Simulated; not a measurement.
## Polymorphs of Hf3SnS4

The calculation used DFT PBE, scalar-relativistic, plane waves, PAW. Settings: cutoff 420 eV, Γ-centred meshes spaced at most about 0.3 Å⁻¹, and about 0.25 Å⁻¹ or finer for metals (2π included), Gaussian smearing. No spin polarisation.

Energies over the elements count from the elements' standard structures at the same level, with no fitted energy shifts. The references include grey tin.

Temperature and zero-point effects are left out. The comparison covers the computed candidates alone. No dispersion correction is applied, so the spacing and binding between layers, chains or molecules are poorly described (P3m1, P-3m1), and this can change margins and order among such cells. Spin–orbit coupling, which can matter for Hf, is left out. The reference form of S is held partly by dispersion forces, which this level lacks.

Invented guesses were relaxed alike, and ends that match in structure were merged. ΔE counts from the first row. Coordination counts S atoms around Hf and Sn (those within 1.25 times the shortest such distance or 1.15 times the sum of covalent radii; the shortest distance is added where it is long for a bond; a slash parts the counts of unlike sites). The ends were matched against large subsets of the Crystallography Open Database and the Materials Project, so a missing match doesn't prove that a structure is unreported.

| # | reached from | type and space group | atoms | Å³/atom | coordination | ΔE (meV/atom) | gap on mesh (eV) | in databases |
| --- | --- | --- | --- | --- | --- | --- | --- | --- |
| 1 | a cell proposed by chemical analogy | P3m1 (No. 156) | 8 | 25.2 | Hf 3/6, Sn 6 from 4.1 Å | 0 | 0.00 | no match |
| 2 | a cell proposed by chemical analogy | P-3m1 (No. 164) | 8 | 25.3 | Hf 3/6, Sn 6 from 4.1 Å | 17 | 0.00 | no match |
| 3 | a cell proposed by chemical analogy | P-6m2 (No. 187) | 8 | 18.9 | Hf 6, Sn 6 | 166 | 0.00 | no match |

The lowest: Space group P3m1 (No. 156), trigonal, a = 3.622 Å, c = 17.749 Å. Hf on its first site is surrounded by 6 S at 2.55 Å; Hf on its second site has 3 S at 2.51 Å and 3 Sn at 3.03 Å; Hf on its third site is surrounded by 3 S at 2.51 Å and 3 Sn at 3.03 Å; Sn has 6 Hf at 3.03 Å; S on its first site is surrounded by 3 Hf at 2.55 Å; 3 more sites not described. Its energy over the elements is −1.21 eV/atom. Whether it is stable depends on the other phases of the system, which aren't compared here. An observed structure of this formula, if there is one, may be missing.

```cif
data_structure
_symmetry_space_group_name_H-M 'P3m1'
_symmetry_Int_Tables_number 156
_cell_length_a 3.6222
_cell_length_b 3.6222
_cell_length_c 17.7490
_cell_angle_alpha 90.000
_cell_angle_beta 90.000
_cell_angle_gamma 120.000
_cell_volume 201.68
loop_
_atom_site_label
_atom_site_type_symbol
_atom_site_symmetry_multiplicity
_atom_site_Wyckoff_symbol
_atom_site_fract_x
_atom_site_fract_y
_atom_site_fract_z
_atom_site_occupancy
Hf1 Hf 1 c 0.66667 0.33333 0.00155 1
Hf2 Hf 1 b 0.33333 0.66667 0.37532 1
Hf3 Hf 1 b 0.33333 0.66667 0.62284 1
Sn1 Sn 1 a 0.00000 0.00000 0.49909 1
S1 S 1 a 0.00000 0.00000 0.91917 1
S2 S 1 b 0.33333 0.66667 0.08387 1
S3 S 1 c 0.66667 0.33333 0.29760 1
S4 S 1 c 0.66667 0.33333 0.70055 1
```

The second: Space group P-3m1 (No. 164), trigonal, a = 3.623 Å, c = 17.827 Å. Hf on a site of symmetry -3m has 6 S at 2.55 Å; around Hf on a site of symmetry 3m lie 3 S at 2.51 Å and 3 Sn at 3.03 Å; Sn is surrounded by 6 Hf at 3.03 Å; S on its first site is surrounded by 3 Hf at 2.55 Å; 1 more site not described. Counting S atoms around Hf and Sn, the first and the second both have Hf 3/6, Sn 6 from 4.1 Å. Cells relaxed within their symmetry can be saddle points.

Space group P-3m1 (No. 164). a = 3.623 Å, b = 3.623 Å, c = 17.827 Å, α = 90.00°, β = 90.00°, γ = 120.00°
```
atom  site  symmetry       x       y       z
  Hf    1a      -3m.  0.0000  0.0000  0.0000
  Hf    2d       3m.  0.6667  0.3333  0.6232
  Sn    1b      -3m.  0.0000  0.0000  0.5000
   S    2d       3m.  0.6667  0.3333  0.9180
   S    2d       3m.  0.3333  0.6667  0.7006
```

Some types were kept out of the candidates beforehand, so the set may lack a known form.
